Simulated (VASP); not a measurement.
Input of a VASP 6.6.1 run:

POSCAR

```
TiS2
1.0
    3.2400714631      0.0000000000      0.0000000000
   -1.6200357315      2.9536675759      0.0000000000
    0.0000000000      0.0000000000      5.7387202278
Ti S
1 2
Direct
    0.0000000000      0.0000000000      0.0000000000
    0.3300860276      0.6601720553      0.2507086149
    0.6699139724      0.3398279447      0.7492913851
```

The input INCAR.step1:

```
SYSTEM = TiS2
  PREC = Accurate
  ENCUT = 520
  ISMEAR = -1
  SIGMA = 0.02
  LREAL = .False.
  LASPH = .True.
  NELM = 100
  NBANDS = 19
  GGA = PE
  ALGO = Normal
  EDIFF = 1E-4
  LWAVE = .True.
  LCHARG = .False.
```

File INCAR.step2:

```
SYSTEM = TiS2
  PREC = Accurate
  ENCUT = 520
  EDIFF = 1E-6
  ISMEAR = -1
  SIGMA = 0.02
  LREAL = .False.
  LASPH = .True.
  NELM = 100
  ALGO = Normal
  ISIF = 2
  LWAVE = .False.
  LCHARG = .True.
  METAGGA = R2SCAN
  LMIXTAU = .True.
  LELF = .True.
  LVHAR = .True.
  NBANDS = 19
  ISTART = 1
```

Contents of KPOINTS:

```
regular mesh
0
Gamma
  12 12 4
  0 0 0
```

Potentials or basis: VASP PAW PBE potentials, release 64 (Ti_sv, S).

Command:

```sh
$ cat potpaw_PBE.64/Ti_sv/POTCAR potpaw_PBE.64/S/POTCAR > POTCAR
$ cp INCAR.step1 INCAR
$ mpirun -np 1 vasp_std > vasp.out
$ cp INCAR.step2 INCAR
$ mpirun -np 1 vasp_std > vasp.out
```

Task: What does it give for the largest force?

Result: 0.043 eV/Å.

Task: Estimate the pressure.

Result: 4.8 GPa.

Task: What does it give for the band gap on the k mesh?

Result: None (metal or under the smearing width).

Stress tensor (GPa, compression positive):
```
 9.76  0.00  0.00
 0.00  2.84 -0.18
 0.00 -0.18  1.66
```

Caveat: the PAW data sets were made with another functional, which shifts forces and pressure a little.

Run time: the r2SCAN single point behind this (3 atoms in its input) needed 5.8 min on one MPI rank of Intel Xeon Platinum 8488C (Sapphire Rapids). The host was shared with other jobs, which can slow a run.
